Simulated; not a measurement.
Level of theory: DFT PBE, scalar-relativistic, plane waves, PAW. All cells share a 420 eV cutoff and Γ-centred k meshes spaced at most about 0.3 Å⁻¹ (about 0.25 or finer for metals, 2π included). No spin polarisation.

The zero of energy is the elements' standard structures at the same level (N₂ as a molecule); no fitted shifts are applied.

All energies are static (0 K, no zero-point motion). Larger cells and other orderings weren't all tried, so the list isn't exhaustive.

A search for Mg₂GeN₃ gave 6 distinct relaxed structures. Coordination counts N atoms around Ge and Mg (those within 1.25 times the shortest such distance or 1.15 times the sum of covalent radii, 1.27 where that leaves under three). Cells relaxed within their symmetry can be saddle points.

Task: Which structure of Mg₂GeN₃ came out lowest?

Result: The one with Mg and Ge ordered on wurtzite sites, space group Cmc2_1 (No. 36), reached from: a cell proposed by chemical analogy. It has a = 10.222 Å, b = 5.915 Å, c = 4.973 Å, 12.5 Å³/atom, no gap on the mesh. Mg is surrounded by 4 N at 2.08–2.17 Å; around Ge lie 4 N at 1.86–1.90 Å; N on a site of symmetry 1 is surrounded by 1 Ge at 1.86 Å and 3 Mg at 2.08–2.17 Å; N on a site of symmetry m is surrounded by 2 Ge at 1.88–1.90 Å and 2 Mg at 2.11 Å. Its energy over the elements is −0.34 eV/atom. It lies below the elements, which doesn't yet make it stable against other compounds or structures. An observed structure of this formula, if there is one, may be missing.

```xyz
12
Lattice="5.1109 -2.9573 0.0000 5.1109 2.9573 0.0000 0.0000 0.0000 4.9733" Properties=species:S:1:pos:R:3 pbc="T T T"
Mg    3.4222    0.9863    4.8692
Mg    6.7995   -0.9863    2.3826
Mg    3.4222   -0.9863    2.3826
Mg    6.7995    0.9863    4.8692
Ge    5.1109   -1.9928    4.9544
Ge    5.1109    1.9928    2.4678
N     6.6760   -1.0703    4.5516
N     3.5457   -1.0703    4.5516
N     5.1109   -2.1375    1.8711
N     6.6760    1.0703    2.0650
N     3.5457    1.0703    2.0650
N     5.1109    2.1375    4.3578
```

Task: How much higher is the C2/m structure with 10.0 Å³/atom and coordination Mg 6, Ge 6 (reached from: a cell proposed by chemical analogy)?

Result: 103 meV/atom. It has no gap on its mesh.

Task: How much higher is the Imm2 structure with 12.5 Å³/atom and coordination Mg 4, Ge 4 (reached from: a cell proposed by chemical analogy)?

Result: 27 meV/atom. It has no gap on its mesh.

Some types were kept out of the candidates beforehand, so the set may lack a known form.
